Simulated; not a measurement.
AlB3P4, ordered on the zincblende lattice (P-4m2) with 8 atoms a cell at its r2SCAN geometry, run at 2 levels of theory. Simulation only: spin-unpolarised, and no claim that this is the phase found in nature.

The HSE06 input:
```yaml
crystal:
  lattice:
    - [3.3380234383, 0.0, 0.0]
    - [0.0, 3.3380234383, 0.0]
    - [0.0, 0.0, 9.8006338054]
  atoms:
    - { symbol: B, position: [0.0, 0.0, 0.772308291] }
    - { symbol: P, position: [0.0, 0.5, 0.8861877264] }
    - { symbol: B, position: [0.5, 0.5, 0.0] }
    - { symbol: P, position: [0.5, 0.0, 0.1138122736] }
    - { symbol: B, position: [0.0, 0.0, 0.227691709] }
    - { symbol: P, position: [0.0, 0.5, 0.3400209606] }
    - { symbol: Al, position: [0.5, 0.5, 0.5] }
    - { symbol: P, position: [0.5, 0.0, 0.6599790394] }
kpoints:
  mp_grid: { grid: [4, 4, 2] }
  band_path:
    path:
      - [0.0, 0.0, 0.0]
      - [0.0, 0.5, 0.0]
      - [0.5, 0.5, 0.0]
      - [0.0, 0.0, 0.5]
      - [0.0, 0.5, 0.5]
      - [0.5, 0.5, 0.5]
      - [0.427083, 0.427083, 0.0]
      - [0.0, 0.0, 0.05]
    npoints: 1
hamiltonian:
  xc: hse06
scf:
  occupations: { method: fixed }
  n_extra_bands: 6
output:
  forces: true
  stress: true
  eigenvalues: true
```

Main results, then, where recorded, the levels near the gap in eV from the Fermi energy (columns number the bands from 0), one row a point of the path (Γ, X, M, Z, R, A, M–Γ (0.15), Γ–Z (0.10)):
```
Crystal: 8 atoms, lattice volume = 109.203 Å³
Symmetry: 8 space group operations
Space group: P-4m2 (ITA 115)
```
```
Basis set: ecut = 420 eV, 2169 PW (Γ)
Bands: 22, of which v1, the nominal top of the filled ones, is band 16 counted from 1 (15 counted from 0)
k-points: 12 of 32
Exchange kernel: α = 0.2500, screened, ω = 0.2079 Å⁻¹, Wigner–Seitz truncation, v(0) = 1019.7736 eV·Å³, q-mesh 4×4×2
hybrid outer 1: dexx = +1.278e-2 eV, tail = 1.06e-5 eV
hybrid outer 2: dexx = +5.262e-7 eV, tail = 4.77e-9 eV, Δε = 1.15e-3 eV, ΔF = 3.89e-3 eV/Å
Free energy (F): -4033.111699 eV
Fermi energy:    8.272966 eV
--- Forces (eV/Å), atoms counted from 1 ---
  atom   1  B       0.00000      0.00000      0.01396
  atom   2  P       0.00000      0.00000    -0.00567
  atom   3  B       0.00000      0.00000      0.00000
  atom   4  P       0.00000      0.00000      0.00567
  atom   5  B       0.00000      0.00000    -0.01396
  atom   6  P       0.00000      0.00000    -0.11695
  atom   7  Al      0.00000      0.00000      0.00000
  atom   8  P       0.00000      0.00000      0.11695
--- Stress (GPa, compression-positive) ---
       -0.102829       0.000000       0.000000
        0.000000      -0.102829       0.000000
        0.000000       0.000000      -1.764697
  P = ⅓ Tr σ = -0.6568 GPa (-6.568 kbar)
```
```tsv
band_13	band_14	band_15	band_16	band_17	band_18
-0.671	0.000	0.000	1.373	1.390	2.214
-2.408	-2.313	-0.417	2.419	3.099	3.774
-4.580	-4.580	-4.134	1.389	1.389	1.451
-1.765	-0.339	-0.339	1.286	1.426	2.421
-2.894	-2.860	-0.422	3.107	3.616	3.722
-4.888	-4.888	-4.832	2.320	2.320	2.531
-4.711	-4.431	-4.090	1.188	1.949	1.985
-0.687	-0.008	-0.008	1.359	1.404	2.202
```

The HSE06 gap is indirect, 1.19 eV (Γ to M–Γ (0.15 of the way from M)), below the direct gap of 1.37 eV at Γ–Z (0.10 of the way from Γ).

Question: Another run on the same cell gave
```
Basis set: ecut = 420 eV, 2169 PW (Γ)
Bands: 22, of which v1, the nominal top of the filled ones, is band 16 counted from 1 (15 counted from 0)
k-points: 12 of 32
hybrid outer 1: dexx = +2.012e-2 eV, tail = 1.94e-5 eV
hybrid outer 2: dexx = +2.565e-6 eV, tail = 4.05e-9 eV, Δε = 1.37e-3 eV, ΔF = 4.62e-3 eV/Å
Free energy (F): -4034.162848 eV
Fermi energy:    7.914921 eV
--- Forces (eV/Å), atoms counted from 1 ---
  atom   1  B       0.00000      0.00000      0.01421
  atom   2  P       0.00000      0.00000    -0.00455
  atom   3  B       0.00000      0.00000      0.00000
  atom   4  P       0.00000      0.00000      0.00455
  atom   5  B       0.00000      0.00000    -0.01421
  atom   6  P       0.00000      0.00000    -0.10706
  atom   7  Al      0.00000      0.00000      0.00000
  atom   8  P       0.00000      0.00000      0.10706
--- Stress (GPa, compression-positive) ---
       -0.220247       0.000000       0.000000
        0.000000      -0.220247       0.000000
        0.000000       0.000000      -1.863566
  P = ⅓ Tr σ = -0.7680 GPa (-7.680 kbar)
```
```tsv
band_13	band_14	band_15	band_16	band_17	band_18
-0.654	0.000	0.000	2.089	2.103	2.927
-2.415	-2.322	-0.434	3.125	3.813	4.501
-4.608	-4.608	-4.161	2.088	2.088	2.156
-1.772	-0.347	-0.347	2.000	2.138	3.140
-2.917	-2.882	-0.438	3.824	4.339	4.448
-4.924	-4.924	-4.876	3.031	3.031	3.247
-4.752	-4.451	-4.119	1.879	2.658	2.690
-0.670	-0.008	-0.008	2.074	2.118	2.915
```
Which level of theory gave it?

Answer: It is PBE0, judged by the exchange loop and the size of the gap (a near hybrid could fit too), on 4×4×2; the blocks that differ from the first input, but for the band path:
```yaml
hamiltonian:
  xc: pbe0
```
With PBE0 the valence top lies at Γ and the conduction bottom at M–Γ (0.15 of the way from M), 1.88 eV higher; the smallest vertical gap, at Γ–Z (0.10 of the way from Γ), is 2.08 eV. With the atoms held, the mean pressure is -0.8 GPa (compression positive). (The program warns that its thresholds are loose for a hybrid's stress.)

Totals of different functionals can't be compared.

The meshes of the hybrids are coarse, so their gaps aren't converged to the digits shown.

Wall-clock times with 8 atoms in the input: PBE band structure, 15 s; PBE relaxation, 58 s; r2SCAN relaxation, 64 s; PBE0 single point, 2.5 min; HSE06 single point, 3.2 min. They ran on 4 threads of Intel Xeon at 2.5 GHz (Skylake/Cascade Lake). Launch command: `dft run input.yaml --threads 4 --pin off --max-ram 6451MiB --backend cpu --events-out ev --progress --plain --runs-dir out`. The times give a sense of scale, and aren't a controlled comparison. The hosts were shared with other jobs. The program was a development build.
